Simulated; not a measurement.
# Metal on semiconductor: Si/SnSe2/Ca, part 2 of 4

Wanted: barrier heights, local density of states and T(E) for Si/SnSe2/Ca. The semiconductor is Si diamond(111), undoped, with its far face capped by hydrogen, and the metal is Ca fcc(111), with SnSe2 1T layers between them (two layers in the relaxed core). After relaxation the nearest pair at the metal is Ca–Se at 2.76 Å, along the normal. The common net has a side of 3.84 Å, which strains the semiconductor by -0.7 %, the layer between by +0.0 % and the metal by -1.6 %, against typed lattice constants near PBE's. The first steps treat the bulk crystals alone.

PBE+D3(BJ) DFT, plane waves, PAW files (the session's first sound run).

So far: The starting structure; The strained electrode, 6 atoms, electrode Si diamond(111); Layer spacing of the electrode, 3 atoms, electrode Ca fcc(111).

**4. Relaxation**

System of this step: Si/SnSe2/Ca. The cell holds 18 atoms: 6 Si, 4 Se, 2 Sn, 5 Ca and 1 H. Cell: a = 3.840 Å, b = 3.840 Å, c = 51.154 Å, α = 90.0°, β = 90.0°, γ = 120.0°. Vacuum lies along c.

The bonds at the contact set its dipole, and with it the barrier heights, so the interface is relaxed first in a short slab. The dipole correction removes the field between the unlike outer faces.

The input, input.yaml:

```yaml
crystal:
  lattice:
    - [3.84, 0.0, 0.0]
    - [-1.92, 3.3255375505, 0.0]
    - [0.0, 0.0, 51.1540324894]
  atoms:
    - { symbol: Si, position: [0.0, 0.0, 0.1563904078] }
    - { symbol: Si, position: [0.33333333, 0.66666667, 0.1719025638] }
    - { symbol: Si, position: [0.33333333, 0.66666667, 0.2184390321] }
    - { symbol: Si, position: [0.66666667, 0.33333333, 0.2339511882] }
    - { symbol: Si, position: [0.66666667, 0.33333333, 0.2804876564] }
    - { symbol: Si, position: [0.0, 0.0, 0.2959998125] }
    - { symbol: Se, position: [0.0, 0.0, 0.3526913353] }
    - { symbol: Sn, position: [0.66666667, 0.33333333, 0.3837739288] }
    - { symbol: Se, position: [0.33333333, 0.66666667, 0.4148565224] }
    - { symbol: Se, position: [0.0, 0.0, 0.4727209732] }
    - { symbol: Sn, position: [0.66666667, 0.33333333, 0.5038035668] }
    - { symbol: Se, position: [0.33333333, 0.66666667, 0.5348861603] }
    - { symbol: Ca, position: [0.33333333, 0.66666667, 0.5915776831] }
    - { symbol: Ca, position: [0.66666667, 0.33333333, 0.6545856604] }
    - { symbol: Ca, position: [0.0, 0.0, 0.7175936377] }
    - { symbol: Ca, position: [0.33333333, 0.66666667, 0.780601615] }
    - { symbol: Ca, position: [0.66666667, 0.33333333, 0.8436095922] }
    - { symbol: H, position: [0.0, 0.0, 0.1270672063] }
kpoints:
  mp_grid: { grid: [8, 8, 1] }
scf:
  occupations: { method: fermi_dirac, width: 0.1 }
  max_iter: 150
hamiltonian:
  xc: pbe
  dispersion: d3bj
efield:
  axis: 3
  dipole_correction: true
relax:
  f_tol: 0.04
  max_steps: 60
output:
  forces: true
```

The run is started by

```bash
> dft run input.yaml --threads 4 --pin off --max-ram 16384MiB --backend cpu --events-out ev --progress --plain --runs-dir out
```

Numbers of over 12 decimals in the logs are rounded to 6 here.

Log:

```text
[...]
Crystal: 18 atoms, lattice volume = 653.240 Å³
Basis set: ecut = 420 eV, 12771 PW (Γ), exchange–correlation on 54×54×720 points (8 copies of the dense FFT grid, shifted against one another)
Bands: 102, of which v1, the nominal top of the filled ones, is band 84 counted from 1 (83 counted from 0)
Symmetry: 6 space group operations
[...]
k-points: 10 of 64 (time reversal used)
[...]
SCF iter   1: F=—  HF=-46846.234997 eV  |F-HF|=—  |Δ(HF+E_count)|=         —  Δρ=6.47e-3  dr2=7.05e1  ethr=1.77e-3  p=0.025 e·Å  D=6.85e-3 V/Å  ΔV_dip=-0.35 eV  dr2_dipole=6.92e1  V_vac-E_F(+/−)=3.10/3.47 eV  ⟨swp⟩=17.5  Hψ=6463  notcnv=0
efield: sawtooth ramp at fractional position 0.9353 (placed from the atoms, in the widest stretch of the axis that holds none; the zero of the levels goes with the place), width 0.1000; the density the first Hamiltonian is built on has a dipole p = 0.025 e·Å; the dipole correction subtracts the counter field D = 6.85e-3 V/Å, which shifts the + side's vacuum level by -0.35 eV against the − side's; the planar-averaged density in the ramp window peaks in size at 7.7e-4 e/Å³
[...]
SCF iter   2: F=—  HF=-46845.895938 eV  |F-HF|=—  |Δ(HF+E_count)|=   3.39e-1  Δρ=1.91e-3  dr2=8.02e-1  ethr=1.77e-3  p=0.106 e·Å  D=2.93e-2 V/Å  ΔV_dip=-1.50 eV  dr2_dipole=8.82e-1  V_vac-E_F(+/−)=2.99/4.50 eV  ⟨swp⟩=5.0  Hψ=1469  notcnv=0
[...]
SCF iter   7: F=-46845.872143 eV  HF=-46845.872175 eV  |F-HF|=3.23e-5  |Δ(HF+E_count)|=   1.87e-6  Δρ=1.99e-5  dr2=2.75e-5  ethr=2.40e-8  p=0.075 e·Å  D=2.08e-2 V/Å  ΔV_dip=-1.07 eV  dr2_dipole=6.98e-6  V_vac-E_F(+/−)=3.02/4.10 eV  ⟨swp⟩=3.0  Hψ=3251  notcnv=0
WARN: efield: at this solve's end the planar-averaged density reaches 5.76e-4 e/Å³ inside the ramp window [0.9158, 0.0549] (bound 1e-5 e/Å³); the window's nearer edge stands 3.69 Å from this solve's nearest atom along the axis. Its work functions, free energy, forces, stress, dipole, levels and responses can be off, and this figure does not tell by how much. The cell may have no vacuum along `efield.axis`. A short vacuum, a low `basis.ecutwfc` or `basis.ecutrho_ratio` and negative occupations (`scf.occupations.method`) can put density there. See the manual's quickstart, § The vacuum guard
WARN: dispersion: an atom stands within reach of a switch of its C6 between two reference coordination numbers of its element: through that C6 alone, e_disp changes by 0.025 eV or more while the distances to its neighbours run over a stretch of 0.05 Å that contains this geometry (sites counted from 0 in the run's list of atoms or, in a supercell that it derives, in that cell's: here a list of 18) — site 5 (Si): coordination number 3.411 (about 3.26 to 3.56 with every neighbour 0.05 Å farther or nearer), switch near 3.404 between the references 3.868 (weight 0.51) and 2.941 (weight 0.49), e_disp changing by some 0.03 eV. [rest of the remark cut]
SCF 1 converged in 7 iterations: F = -46845.872143 eV  dr2 = 2.75e-5
[...]
relax step   1: F+E_penalty+E_count = -46845.87214291 eV  Δ(F+E_penalty+E_count) = +0.000e0 eV  max|allowed force component| = 1.277e0 eV/Å  Δτ_max = 0.0000 Å  (7 SCF iters, dr2 threshold 4.00e-5 eV, accepted)
[...]
SCF iter   1: F=—  HF=-46846.219520 eV  |F-HF|=—  |Δ(HF+E_count)|=         —  Δρ=4.33e-3  dr2=3.42e0  ethr=1.73e-3  p=0.075 e·Å  D=2.08e-2 V/Å  ΔV_dip=-1.06 eV  dr2_dipole=1.83e0  V_vac-E_F(+/−)=3.08/4.16 eV  ⟨swp⟩=1.0  Hψ=3691  notcnv=0
efield: sawtooth ramp at fractional position 0.9353 (handed on by an earlier solve), width 0.1000; the density the first Hamiltonian is built on has a dipole p = 0.075 e·Å; the dipole correction subtracts the counter field D = 2.08e-2 V/Å, which shifts the + side's vacuum level by -1.06 eV against the − side's; the planar-averaged density in the ramp window peaks in size at 5.2e-4 e/Å³
[...]
SCF iter   2: F=—  HF=-46846.137973 eV  |F-HF|=—  |Δ(HF+E_count)|=   8.15e-2  Δρ=1.25e-3  dr2=8.72e-2  ethr=1.73e-3  p=0.059 e·Å  D=1.65e-2 V/Å  ΔV_dip=-0.84 eV  dr2_dipole=3.29e-2  V_vac-E_F(+/−)=3.00/3.86 eV  ⟨swp⟩=2.2  Hψ=1169  notcnv=0
[...]
SCF iter   7: F=-46846.131811 eV  HF=-46846.131813 eV  |F-HF|=1.59e-6  |Δ(HF+E_count)|=   1.49e-6  Δρ=1.11e-5  dr2=2.31e-6  ethr=2.65e-8  p=0.072 e·Å  D=1.98e-2 V/Å  ΔV_dip=-1.02 eV  dr2_dipole=7.49e-8  V_vac-E_F(+/−)=3.01/4.04 eV  ⟨swp⟩=4.3  Hψ=3080  notcnv=0
[...]
SCF 2 converged in 7 iterations: F = -46846.131811 eV  dr2 = 2.31e-6
[...]
relax step   2: F+E_penalty+E_count = -46846.13181142 eV  Δ(F+E_penalty+E_count) = -2.597e-1 eV  max|allowed force component| = 7.979e-1 eV/Å  Δτ_max = 0.1948 Å  (7 SCF iters, dr2 threshold 1.00e-4 eV, accepted)
[...]
SCF iter   7: F=-46846.394203 eV  HF=-46846.394236 eV  |F-HF|=3.29e-5  |Δ(HF+E_count)|=   3.87e-5  Δρ=2.97e-5  dr2=3.75e-5  ethr=2.38e-8  p=0.081 e·Å  D=2.25e-2 V/Å  ΔV_dip=-1.15 eV  dr2_dipole=3.63e-8  V_vac-E_F(+/−)=3.00/4.16 eV  ⟨swp⟩=3.8  Hψ=4019  notcnv=0
[...]
SCF 3 converged in 7 iterations: F = -46846.394203 eV  dr2 = 3.75e-5
relax step   3: F+E_penalty+E_count = -46846.39420316 eV  Δ(F+E_penalty+E_count) = -2.624e-1 eV  max|allowed force component| = 8.072e-1 eV/Å  Δτ_max = 0.1963 Å  (7 SCF iters, dr2 threshold 3.98e-5 eV, accepted)
[...]
relax step   4: F+E_penalty+E_count = -46846.53224548 eV  Δ(F+E_penalty+E_count) = -1.380e-1 eV  max|allowed force component| = 3.776e-1 eV/Å  Δτ_max = 0.2000 Å  (7 SCF iters, dr2 threshold 1.00e-4 eV, accepted)
[...]
relax step   5: F+E_penalty+E_count = -46846.52803880 eV  Δ(F+E_penalty+E_count) = +4.207e-3 eV  max|allowed force component| = 1.133e0 eV/Å  Δτ_max = 0.1949 Å  (8 SCF iters, dr2 threshold 3.12e-5 eV, rejected (line search))
[...]
relax step   6: F+E_penalty+E_count = -46846.55898180 eV  Δ(F+E_penalty+E_count) = -2.674e-2 eV  max|allowed force component| = 7.241e-2 eV/Å  Δτ_max = 0.0952 Å  (10 SCF iters, accepted)
[...]
relax step   7: F+E_penalty+E_count = -46846.57038909 eV  Δ(F+E_penalty+E_count) = -1.141e-2 eV  max|allowed force component| = 3.288e-2 eV/Å  Δτ_max = 0.0978 Å  (10 SCF iters, accepted)
[...]
relax step   8: F+E_penalty+E_count = -46846.58433061 eV  Δ(F+E_penalty+E_count) = -1.394e-2 eV  max|allowed force component| = 1.897e-2 eV/Å  Δτ_max = 0.1463 Å  (10 SCF iters, accepted)
[...]
SCF iter  11: F=-46846.590440 eV  HF=-46846.590440 eV  |F-HF|=1.99e-9  |Δ(HF+E_count)|=   3.42e-8  Δρ=1.06e-6  dr2=2.75e-8  ethr=5.99e-11  p=0.091 e·Å  D=2.51e-2 V/Å  ΔV_dip=-1.28 eV  dr2_dipole=2.88e-11  V_vac-E_F(+/−)=2.95/4.24 eV  ⟨swp⟩=4.2  Hψ=3249  notcnv=0
[...]
SCF 9 converged in 11 iterations: F = -46846.590440 eV  dr2 = 2.75e-8
relax step   9: F+E_penalty+E_count = -46846.59044032 eV  Δ(F+E_penalty+E_count) = -6.110e-3 eV  max|allowed force component| = 2.851e-2 eV/Å  Δτ_max = 0.1948 Å  (11 SCF iters, accepted)
SCF converged after 11 iterations
Free energy (F): -46846.590440 eV
[...]
Internal energy: -46846.282390 eV  (E = F + TS)
E sigma→0 (E₀):  -46846.436415 eV
Entropy (-TS):   -0.308051 eV (-17.114 meV/atom)
Fermi energy:    4.039772 eV
Dipole field:    D = 0.025091 V/Å  (p = 0.090581 e·Å, saw-weighted, corrected)
Work function:   Φ+ = 2.9543 eV (in doubt: plateau slope 2.0e-2 eV/Å)   Φ− = 4.2413 eV
Levels:          The Fermi level and band energies are counted from a zero that moves with the ramp; work functions are not
Vacuum region:   at the solve's end the planar-averaged density reaches 1.18e-4 e/Å³ inside the ramp window [0.9158, 0.0549] (bound 1e-5 e/Å³)
[...]
--- Forces (eV/Å), atoms counted from 1 ---
  atom   1  Si     0.00000000    -0.00000000     0.00059783
  atom   2  Si     0.00000000     0.00000000     0.00111493
  atom   3  Si     0.00000000    -0.00000000    -0.00414373
  atom   4  Si     0.00000000     0.00000000     0.00440512
  atom   5  Si     0.00000000    -0.00000000     0.00204328
  atom   6  Si     0.00000000     0.00000000     0.00060342
  atom   7  Se     0.00000000    -0.00000000     0.01018140
  atom   8  Sn     0.00000000     0.00000000    -0.02851862
  atom   9  Se     0.00000000     0.00000000    -0.00518808
  atom  10  Se     0.00000000    -0.00000000     0.00670859
  atom  11  Sn    -0.00000000     0.00000000     0.00375438
  atom  12  Se    -0.00000000    -0.00000000     0.01566934
  atom  13  Ca     0.00000000    -0.00000000    -0.00063768
  atom  14  Ca    -0.00000000    -0.00000000    -0.00576639
  atom  15  Ca    -0.00000000    -0.00000000     0.00544713
  atom  16  Ca     0.00000000     0.00000000    -0.00363721
  atom  17  Ca    -0.00000000     0.00000000    -0.00079498
  atom  18  H      0.00000000     0.00000000    -0.00191434
  max |Σ_I F_I| component: 7.56e-5 eV/Å
--- Relaxed structure (9 steps of the walk, 8 accepted, 0 SCFs on fresh bases) ---
  F+E_penalty+E_count = -46846.59044032 eV   max|allowed force component| = 2.851e-2 eV/Å
  atoms:
    - { symbol: Si, position: [0, 0, 0.167351] }
    - { symbol: Si, position: [0.333333, 0.666667, 0.182258] }
    - { symbol: Si, position: [0.333333, 0.666667, 0.228136] }
    - { symbol: Si, position: [0.666667, 0.333333, 0.243377] }
    - { symbol: Si, position: [0.666667, 0.333333, 0.289313] }
    - { symbol: Si, position: [0, 0, 0.303989] }
    - { symbol: Se, position: [0, 0, 0.349208] }
    - { symbol: Sn, position: [0.666667, 0.333333, 0.384945] }
    - { symbol: Se, position: [0.333333, 0.666667, 0.415966] }
    - { symbol: Se, position: [0, 0, 0.467270] }
    - { symbol: Sn, position: [0.666667, 0.333333, 0.498230] }
    - { symbol: Se, position: [0.333333, 0.666667, 0.531788] }
    - { symbol: Ca, position: [0.333333, 0.666667, 0.585665] }
    - { symbol: Ca, position: [0.666667, 0.333333, 0.646216] }
    - { symbol: Ca, position: [0, 0, 0.706987] }
    - { symbol: Ca, position: [0.333333, 0.666667, 0.768124] }
    - { symbol: Ca, position: [0.666667, 0.333333, 0.828163] }
    - { symbol: H, position: [0, 0, 0.137953] }
```

It took 2.4 min on 4 threads of Arm Neoverse V2, shared host; peak memory 1.8 GiB; 9.3 min of CPU time.

The steps of the relaxation:

```csv
step,energy less that of the first step (eV),largest force component (eV/Å)
1,0.0000,1.2766
2,-0.2597,0.7979
3,-0.5221,0.8072
4,-0.6601,0.3776
5,-0.6559,1.1328
6,-0.6868,0.0724
7,-0.6982,0.0329
8,-0.7122,0.0190
9,-0.7183,0.0285
```

Relaxation step 5 was tried and not accepted.

The run keeps the 6 symmetry operations that it works with, so distortions that break them were not tested.

The atoms that moved most (Å):

```csv
atom,dx,dy,dz,length
Ca17,0.000,0.000,-0.790,0.790
Ca16,0.000,0.000,-0.638,0.638
Si1,0.000,0.000,0.561,0.561
H18,0.000,0.000,0.557,0.557
Ca15,0.000,0.000,-0.543,0.543
Si2,0.000,0.000,0.530,0.530
Si3,0.000,0.000,0.496,0.496
Si4,0.000,0.000,0.482,0.482
```

Numbers from this step:

```
free energy  : -46846.5904 eV
Fermi energy : 4.040 eV
```

The largest force component on a free atom ends at 0.029 eV/Å. At one or more of this run's solves the program warned of density in the dipole ramp over its bound, where dipole, forces and levels can be off.

[end of part 2 of 4]

[Logs are printed without paths, hosts, clocks, repeated set-up lines and the standing remarks that a program may print on its own settings, such as how far it seeks lower states.]

[Hosts, paths, dates, database ids (printed as entryN), source tags and the programs' standing remarks are cut or masked in the printed files.]
